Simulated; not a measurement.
**The perfect (9,0) GaN nanotube**

What gap, if any, does the (9,0) GaN nanotube have, and how does it change under strain?

Program: an electronic-structure code. Level of theory: DFT PBE, plane waves, PAW; relaxation of a wire's period, in the first sound run; inputs show where later runs differ. Results are calculated unless marked as measured.

Most raw output is cut from this account.

## Step 1: The starting structure

The cell holds 36 atoms: 18 Ga and 18 N. Its edges and angles: a = 15.980 Å, b = 15.840 Å, c = 5.550 Å, α = 90.0°, β = 90.0°, γ = 90.0°. Vacuum lies along a and b. The structure's axis is c.

Structure file:

```xyz
36
Lattice="15.9800 0.0000 0.0000 0.0000 15.8400 0.0000 0.0000 0.0000 5.5500" Properties=species:S:1:pos:R:3
Ga    3.6768    9.4899    0.0000
Ga    3.6768    6.3503    0.0000
Ga    5.6949   11.8950    0.0000
Ga    5.6949    3.9452    0.0000
Ga    8.7868   12.4402    0.0000
Ga    8.7868    3.4000    0.0000
Ga   11.5058   10.8704    0.0000
Ga   11.5058    4.9698    0.0000
Ga   12.5796    7.9201    0.0000
N     3.6768    9.4899    1.8500
N     3.6768    6.3503    1.8500
N     5.6949   11.8950    1.8500
N     5.6949    3.9452    1.8500
N     8.7868   12.4402    1.8500
N     8.7868    3.4000    1.8500
N    11.5058   10.8704    1.8500
N    11.5058    4.9698    1.8500
N    12.5796    7.9201    1.8500
Ga    3.4000    7.9201    2.7750
Ga    4.4738   10.8704    2.7750
Ga    4.4738    4.9698    2.7750
Ga    7.1928   12.4402    2.7750
Ga    7.1928    3.4000    2.7750
Ga   10.2847   11.8950    2.7750
Ga   10.2847    3.9452    2.7750
Ga   12.3028    9.4899    2.7750
Ga   12.3028    6.3503    2.7750
N     3.4000    7.9201    4.6250
N     4.4738   10.8704    4.6250
N     4.4738    4.9698    4.6250
N     7.1928   12.4402    4.6250
N     7.1928    3.4000    4.6250
N    10.2847   11.8950    4.6250
N    10.2847    3.9452    4.6250
N    12.3028    9.4899    4.6250
N    12.3028    6.3503    4.6250
```

## Step 2: Relaxation of atoms and period

Band widths follow the bond lengths, so the wire is relaxed first. The atoms and the third cell vector are free; the box across stays fixed as vacuum. A Fermi-Dirac smearing is set since the result may be a metal. The pressure printed is a third of the stress's trace over the whole box, vacuum included; only the stress along the axis is relaxed.

Contents of input.yaml:

```yaml
crystal:
  lattice:
    - [15.98, 0.0, 0.0]
    - [0.0, 15.84, 0.0]
    - [0.0, 0.0, 5.55]
  atoms:
    - { symbol: Ga, position: [0.230087584, 0.599109343, 0.0] }
    - { symbol: Ga, position: [0.230087584, 0.400901197, 0.0] }
    - { symbol: Ga, position: [0.356377129, 0.750945592, 0.0] }
    - { symbol: Ga, position: [0.356377129, 0.249064948, 0.0] }
    - { symbol: Ga, position: [0.549863938, 0.785364076, 0.0] }
    - { symbol: Ga, position: [0.549863938, 0.214646465, 0.0] }
    - { symbol: Ga, position: [0.720013382, 0.686260003, 0.0] }
    - { symbol: Ga, position: [0.720013382, 0.313750538, 0.0] }
    - { symbol: Ga, position: [0.787210645, 0.50000527, 0.0] }
    - { symbol: "N", position: [0.230087584, 0.599109343, 0.333333333] }
    - { symbol: "N", position: [0.230087584, 0.400901197, 0.333333333] }
    - { symbol: "N", position: [0.356377129, 0.750945592, 0.333333333] }
    - { symbol: "N", position: [0.356377129, 0.249064948, 0.333333333] }
    - { symbol: "N", position: [0.549863938, 0.785364076, 0.333333333] }
    - { symbol: "N", position: [0.549863938, 0.214646465, 0.333333333] }
    - { symbol: "N", position: [0.720013382, 0.686260003, 0.333333333] }
    - { symbol: "N", position: [0.720013382, 0.313750538, 0.333333333] }
    - { symbol: "N", position: [0.787210645, 0.50000527, 0.333333333] }
    - { symbol: Ga, position: [0.212765957, 0.50000527, 0.5] }
    - { symbol: Ga, position: [0.279963221, 0.686260003, 0.5] }
    - { symbol: Ga, position: [0.279963221, 0.313750538, 0.5] }
    - { symbol: Ga, position: [0.450112665, 0.785364076, 0.5] }
    - { symbol: Ga, position: [0.450112665, 0.214646465, 0.5] }
    - { symbol: Ga, position: [0.643599473, 0.750945592, 0.5] }
    - { symbol: Ga, position: [0.643599473, 0.249064948, 0.5] }
    - { symbol: Ga, position: [0.769889018, 0.599109343, 0.5] }
    - { symbol: Ga, position: [0.769889018, 0.400901197, 0.5] }
    - { symbol: "N", position: [0.212765957, 0.50000527, 0.833333333] }
    - { symbol: "N", position: [0.279963221, 0.686260003, 0.833333333] }
    - { symbol: "N", position: [0.279963221, 0.313750538, 0.833333333] }
    - { symbol: "N", position: [0.450112665, 0.785364076, 0.833333333] }
    - { symbol: "N", position: [0.450112665, 0.214646465, 0.833333333] }
    - { symbol: "N", position: [0.643599473, 0.750945592, 0.833333333] }
    - { symbol: "N", position: [0.643599473, 0.249064948, 0.833333333] }
    - { symbol: "N", position: [0.769889018, 0.599109343, 0.833333333] }
    - { symbol: "N", position: [0.769889018, 0.400901197, 0.833333333] }
kpoints:
  mp_grid: { grid: [1, 1, 15] }
scf:
  occupations: { method: fermi_dirac, width: 0.05 }
hamiltonian:
  xc: pbe
relax:
  cell: { fix: [a, b, alpha, beta, gamma] }
  max_steps: 45
  f_tol: 0.03
```

Started as:

```sh
$ dft run input.yaml --threads 4 --pin off --max-ram 16384MiB --backend cpu --events-out ev --progress --plain --runs-dir out
```

The job ended after 6.8 min (4 threads of Arm Neoverse V1, shared host; peak memory 5.1 GiB).

The steps of the relaxation:

```
step  energy less that of the first step (eV)  largest force component (eV/Å)  pressure (GPa)  volume (Å³)
   1                                   0.0000                          0.5446            1.01      1404.83
   2                                  -0.5743                          0.1239            0.39      1403.16
   3                                  -0.6112                          0.0142           -0.10      1401.81
   4                                  -0.6126                          0.0049            0.01      1401.25
  5*                                  -0.6099                          0.0048            0.00      1401.25
```

Relaxation steps marked * repeat the geometry before them on a plane-wave basis chosen anew for their cell, so energy and pressure can jump there.

Forces are held to the 4 operations that the run works with; a distortion that breaks them can't arise in this run.

```
cell as run  before  after  change
      c (Å)   5.550  5.536  -0.3 %
```

The atoms that moved most (Å, along periodic axes as changes of fractional coordinates times the final cell, across vacuum about the mean position):

```
atom      dx      dy     dz  length
 N18   0.134   0.000  0.004   0.134
 N28  -0.134   0.000  0.004   0.134
 N35   0.125   0.045  0.004   0.133
 N36   0.125  -0.045  0.004   0.133
 N10  -0.125   0.045  0.004   0.133
 N11  -0.125  -0.045  0.004   0.133
 N30  -0.101  -0.084  0.004   0.131
 N29  -0.101   0.084  0.004   0.131
```

Final coordinates:

```cif
data_structure
_symmetry_space_group_name_H-M 'P 1'
_symmetry_Int_Tables_number 1
_cell_length_a 15.9800
_cell_length_b 15.8400
_cell_length_c 5.5359
_cell_angle_alpha 90.000
_cell_angle_beta 90.000
_cell_angle_gamma 90.000
_cell_volume 1401.25
loop_
_atom_site_label
_atom_site_type_symbol
_atom_site_fract_x
_atom_site_fract_y
_atom_site_fract_z
_atom_site_occupancy
Ga1 Ga 0.22948 0.59927 0.99929 1
Ga2 Ga 0.22948 0.40073 0.99929 1
Ga3 Ga 0.35610 0.75129 0.99929 1
Ga4 Ga 0.35610 0.24871 0.99929 1
Ga5 Ga 0.54996 0.78573 0.99928 1
Ga6 Ga 0.54996 0.21427 0.99928 1
Ga7 Ga 0.72046 0.68654 0.99929 1
Ga8 Ga 0.72046 0.31346 0.99929 1
Ga9 Ga 0.78790 0.50000 0.99929 1
N10 N 0.22225 0.60193 0.33405 1
N11 N 0.22225 0.39807 0.33405 1
N12 N 0.35226 0.75802 0.33404 1
N13 N 0.35226 0.24198 0.33404 1
N14 N 0.55129 0.79336 0.33404 1
N15 N 0.55129 0.20664 0.33404 1
N16 N 0.72636 0.69153 0.33405 1
N17 N 0.72636 0.30847 0.33405 1
N18 N 0.79560 0.50000 0.33406 1
Ga19 Ga 0.21207 0.50000 0.49929 1
Ga20 Ga 0.27951 0.68654 0.49929 1
Ga21 Ga 0.27951 0.31346 0.49929 1
Ga22 Ga 0.45002 0.78573 0.49928 1
Ga23 Ga 0.45002 0.21427 0.49928 1
Ga24 Ga 0.64388 0.75129 0.49929 1
Ga25 Ga 0.64388 0.24871 0.49929 1
Ga26 Ga 0.77050 0.59927 0.49929 1
Ga27 Ga 0.77050 0.40073 0.49929 1
N28 N 0.20437 0.50000 0.83406 1
N29 N 0.27362 0.69153 0.83405 1
N30 N 0.27362 0.30847 0.83405 1
N31 N 0.44869 0.79336 0.83404 1
N32 N 0.44869 0.20664 0.83404 1
N33 N 0.64772 0.75802 0.83404 1
N34 N 0.64772 0.24198 0.83404 1
N35 N 0.77773 0.60193 0.83405 1
N36 N 0.77773 0.39807 0.83405 1
```

This step gave:

| Quantity | Value |
| --- | --- |
| cell length along the wire | 5.536 Å |

The cell's length comes to 5.536 Å with spin left out.

## Step 3: The wire at its relaxed period

This step: DFT PBE, plane waves, PAW; bands of a perfect wire.

At the relaxed period the bands are computed along the axis; those that cross an energy going forward count the channels that a perfect wire would open there.

Contents of input.yaml:

```yaml
crystal:
  lattice:
    - [15.98, 0.0, 0.0]
    - [0.0, 15.84, 0.0]
    - [0.0, 0.0, 5.5358576655]
  atoms:
    - { symbol: Ga, position: [0.229476307, 0.599273439, 0.9992918] }
    - { symbol: Ga, position: [0.229476307, 0.400726561, 0.9992918] }
    - { symbol: Ga, position: [0.356101533, 0.751293851, 0.999286458] }
    - { symbol: Ga, position: [0.356101533, 0.248706149, 0.999286458] }
    - { symbol: Ga, position: [0.549955031, 0.785734202, 0.999282508] }
    - { symbol: Ga, position: [0.549955031, 0.214265798, 0.999282508] }
    - { symbol: Ga, position: [0.720464955, 0.686540563, 0.999288448] }
    - { symbol: Ga, position: [0.720464955, 0.313459437, 0.999288448] }
    - { symbol: Ga, position: [0.787904972, 0.5, 0.999290017] }
    - { symbol: "N", position: [0.222250699, 0.601932377, 0.334050838] }
    - { symbol: "N", position: [0.222250699, 0.398067623, 0.334050838] }
    - { symbol: "N", position: [0.352259638, 0.758017988, 0.334043546] }
    - { symbol: "N", position: [0.352259638, 0.241982012, 0.334043546] }
    - { symbol: "N", position: [0.551285551, 0.793362458, 0.334036635] }
    - { symbol: "N", position: [0.551285551, 0.206637542, 0.334036635] }
    - { symbol: "N", position: [0.726356436, 0.691532715, 0.334045967] }
    - { symbol: "N", position: [0.726356436, 0.308467285, 0.334045967] }
    - { symbol: "N", position: [0.795601603, 0.5, 0.334057579] }
    - { symbol: Ga, position: [0.21207163, 0.5, 0.499290017] }
    - { symbol: Ga, position: [0.279511647, 0.686540563, 0.499288448] }
    - { symbol: Ga, position: [0.279511647, 0.313459437, 0.499288448] }
    - { symbol: Ga, position: [0.450021572, 0.785734202, 0.499282508] }
    - { symbol: Ga, position: [0.450021572, 0.214265798, 0.499282508] }
    - { symbol: Ga, position: [0.643875069, 0.751293851, 0.499286458] }
    - { symbol: Ga, position: [0.643875069, 0.248706149, 0.499286458] }
    - { symbol: Ga, position: [0.770500296, 0.599273439, 0.4992918] }
    - { symbol: Ga, position: [0.770500296, 0.400726561, 0.4992918] }
    - { symbol: "N", position: [0.204375, 0.5, 0.834057579] }
    - { symbol: "N", position: [0.273620166, 0.691532715, 0.834045967] }
    - { symbol: "N", position: [0.273620166, 0.308467285, 0.834045967] }
    - { symbol: "N", position: [0.448691051, 0.793362458, 0.834036635] }
    - { symbol: "N", position: [0.448691051, 0.206637542, 0.834036635] }
    - { symbol: "N", position: [0.647716964, 0.758017988, 0.834043546] }
    - { symbol: "N", position: [0.647716964, 0.241982012, 0.834043546] }
    - { symbol: "N", position: [0.777725903, 0.601932377, 0.834050838] }
    - { symbol: "N", position: [0.777725903, 0.398067623, 0.834050838] }
kpoints:
  mp_grid: { grid: [1, 1, 15] }
  band_path: { path: ["Γ", Z], npoints: 90 }
scf:
  occupations: { method: fermi_dirac, width: 0.05 }
hamiltonian:
  xc: pbe
output:
  dos: { e_range: [-5, 4] }
  write_potential: true
  write_density: true
  volumetric_format: npy
```

Run time: 17 min. Hardware: 4 threads; peak memory 14 GiB; 69 min of CPU time.

Numbers from this step:

- band gap: 1.954 eV

Electronic bands along the path, in eV, zero at the Fermi level; v1 is the highest filled band, c1 the lowest empty one:

```
  point     v4     v3     v2     v1    c1    c2    c3    c4
      Γ  -1.15  -1.15  -1.02  -1.02  0.93  1.64  1.65  2.54
halfway  -1.24  -1.23  -1.19  -1.19  1.76  2.27  2.28  2.83
      Z  -1.35  -1.35  -1.34  -1.34  2.87  2.87  3.40  3.40
```

The gap is 1.95 eV, with spin left out.

On this path the gap is direct, 1.95 eV, with the valence top at Γ and the conduction bottom at Γ.

## Step 4: At a strained period, period over the relaxed period 0.96, k-mesh 1×1×12

This step: DFT PBE, plane waves, PAW; relaxation at a fixed period.

The period is set to 0.96 times the relaxed one and the atoms relax within it: strain changes bond lengths and angles, which shifts the bands against each other. Against the first PBE run of this kind, the mesh along the wire has 12 points against 15.

The cell differs from the one that the last finished run ended in (c 5.536 → 5.314 Å).

Edit input.yaml of step 3 so:

```diff
@@ -4,3 +4,3 @@
     - [0.0, 15.84, 0.0]
-    - [0.0, 0.0, 5.5358576655]
+    - [0.0, 0.0, 5.3144233589]
   atoms:
@@ -43,3 +43,3 @@
 kpoints:
-  mp_grid: { grid: [1, 1, 15] }
+  mp_grid: { grid: [1, 1, 12] }
   band_path: { path: ["Γ", Z], npoints: 90 }
@@ -49,6 +49,6 @@
   xc: pbe
+relax:
+  max_steps: 40
+  f_tol: 0.02
 output:
-  dos: { e_range: [-5, 4] }
-  write_potential: true
-  write_density: true
-  volumetric_format: npy
+  stress: true
```

It took 19 min on 4 threads; peak memory 14 GiB.

Relaxation path:

```
step  energy less that of the first step (eV)  largest force component (eV/Å)
   1                                   0.0000                          0.9324
   2                                  -0.3839                          0.5929
   3                                  -0.5846                          0.0354
   4                                  -0.5871                          0.0098
```

The run keeps the 4 symmetry operations that it works with, so distortions that break them were not tested.

The atoms that moved most (Å):

```
atom      dx      dy     dz  length
 N28  -0.107   0.000  0.025   0.110
 N18   0.107   0.000  0.025   0.110
 N36   0.100  -0.035  0.025   0.109
 N35   0.100   0.035  0.025   0.109
 N11  -0.100  -0.035  0.025   0.109
 N10  -0.100   0.035  0.025   0.109
 N17   0.080  -0.065  0.025   0.107
 N16   0.080   0.065  0.025   0.107
```

Final coordinates:

```xyz
36
Lattice="15.9800 0.0000 0.0000 0.0000 15.8400 0.0000 0.0000 0.0000 5.3144" Properties=species:S:1:pos:R:3
Ga    3.5879    9.5200    5.2854
Ga    3.5879    6.3200    5.2854
Ga    5.6495   11.9687    5.2853
Ga    5.6495    3.8713    5.2853
Ga    8.8024   12.5230    5.2853
Ga    8.8024    3.3170    5.2853
Ga   11.5767   10.9260    5.2853
Ga   11.5767    4.9140    5.2853
Ga   12.6754    7.9200    5.2854
N     3.4516    9.5700    1.8006
N     3.4516    6.2700    1.8006
N     5.5773   12.0943    1.8005
N     5.5773    3.7457    1.8005
N     8.8274   12.6652    1.8005
N     8.8274    3.1748    1.8005
N    11.6874   11.0193    1.8005
N    11.6874    4.8207    1.8005
N    12.8211    7.9200    1.8007
Ga    3.3042    7.9200    2.6282
Ga    4.4030   10.9260    2.6281
Ga    4.4030    4.9140    2.6281
Ga    7.1772   12.5230    2.6281
Ga    7.1772    3.3170    2.6281
Ga   10.3301   11.9687    2.6281
Ga   10.3301    3.8713    2.6281
Ga   12.3917    9.5200    2.6282
Ga   12.3917    6.3200    2.6282
N     3.1585    7.9200    4.4579
N     4.2922   11.0193    4.4577
N     4.2922    4.8207    4.4577
N     7.1523   12.6652    4.4577
N     7.1523    3.1748    4.4577
N    10.4024   12.0943    4.4577
N    10.4024    3.7457    4.4577
N    12.5280    9.5700    4.4578
N    12.5280    6.2700    4.4578
```

This step gave:

* band gap: 2.024 eV

The electronic bands at the labelled points (eV, zero at the Fermi level; v1 is the highest filled band, c1 the lowest empty one):

```
  point     v4     v3     v2     v1    c1    c2    c3    c4
      Γ  -1.23  -1.10  -1.09  -1.03  0.99  1.70  1.71  2.60
halfway  -1.32  -1.31  -1.31  -1.31  1.79  2.31  2.32  2.90
      Z  -1.47  -1.47  -1.46  -1.46  2.83  2.83  3.37  3.37
```

The gap is 2.02 eV, against 1.95 eV under PBE at the relaxed period.

## Step 5: Strain along the wire, period over the relaxed period 0.98, k-mesh 1×1×12

The period is set to 0.98 times the relaxed one and the atoms relax within it: strain changes bond lengths and angles, which shifts the bands against each other. Against the first PBE run of this kind, the mesh along the wire has 12 points against 15.

The cell differs from the one that the last finished run ended in (c 5.314 → 5.425 Å).

Edit input.yaml of step 4 so:

```diff
@@ -4,3 +4,3 @@
     - [0.0, 15.84, 0.0]
-    - [0.0, 0.0, 5.3144233589]
+    - [0.0, 0.0, 5.4251405122]
   atoms:
```

Wall time 19 min (4 threads); peak memory 14 GiB; 75 min of CPU time.

The steps of the relaxation:

```
step  energy less that of the first step (eV)  largest force component (eV/Å)
   1                                   0.0000                          0.3963
   2                                  -0.0842                          0.2579
   3                                  -0.1257                          0.0168
   4                                  -0.1257                          0.0168
```

Forces are held to the 4 operations that the run works with; a distortion that breaks them can't arise in this run.

The atoms that moved most (Å):

```
atom      dx      dy     dz  length
 N28  -0.047   0.000  0.012   0.049
 N18   0.047   0.000  0.012   0.049
 N35   0.044   0.016  0.012   0.048
 N36   0.044  -0.016  0.012   0.048
 N10  -0.044   0.016  0.012   0.048
 N11  -0.044  -0.016  0.012   0.048
 N16   0.035   0.029  0.012   0.047
 N17   0.035  -0.029  0.012   0.047
```

The relaxed structure:

```xyz
36
Lattice="15.9800 0.0000 0.0000 0.0000 15.8400 0.0000 0.0000 0.0000 5.4251" Properties=species:S:1:pos:R:3
Ga    3.6282    9.5061    5.4092
Ga    3.6282    6.3339    5.4092
Ga    5.6703   11.9343    5.4091
Ga    5.6703    3.9057    5.4091
Ga    8.7953   12.4841    5.4091
Ga    8.7953    3.3559    5.4091
Ga   11.5444   10.9002    5.4091
Ga   11.5444    4.9398    5.4091
Ga   12.6322    7.9200    5.4092
N     3.5075    9.5502    1.8244
N     3.5075    6.2898    1.8244
N     5.6062   12.0455    1.8244
N     5.6062    3.7945    1.8244
N     8.8174   12.6103    1.8243
N     8.8174    3.2297    1.8243
N    11.6426   10.9828    1.8244
N    11.6426    4.8572    1.8244
N    12.7610    7.9200    1.8245
Ga    3.3474    7.9200    2.6966
Ga    4.4353   10.9002    2.6966
Ga    4.4353    4.9398    2.6966
Ga    7.1844   12.4841    2.6965
Ga    7.1844    3.3559    2.6965
Ga   10.3093   11.9343    2.6966
Ga   10.3093    3.9057    2.6966
Ga   12.3515    9.5061    2.6966
Ga   12.3515    6.3339    2.6966
N     3.2186    7.9200    4.5370
N     4.3370   10.9828    4.5370
N     4.3370    4.8572    4.5370
N     7.1622   12.6103    4.5369
N     7.1622    3.2297    4.5369
N    10.3734   12.0455    4.5369
N    10.3734    3.7945    4.5369
N    12.4721    9.5502    4.5370
N    12.4721    6.2898    4.5370
```

The electronic bands at the labelled points (eV, zero at the Fermi level; v1 is the highest filled band, c1 the lowest empty one):

```
  point     v4     v3     v2     v1    c1    c2    c3    c4
      Γ  -1.21  -1.16  -1.06  -1.06  0.98  1.69  1.69  2.58
halfway  -1.28  -1.27  -1.25  -1.25  1.78  2.30  2.31  2.87
      Z  -1.41  -1.41  -1.40  -1.40  2.85  2.85  3.39  3.39
```

The gap is 2.03 eV, against 1.95 eV under PBE at the relaxed period.

(Continued in part 2 of 2.)

[Logs are printed without paths, hosts, clocks, repeated set-up lines and the standing remarks that a program may print on its own settings, such as how far it seeks lower states.]

[Hosts, paths, dates, database ids (printed as entryN), source tags and the programs' standing remarks are cut or masked in the printed files.]
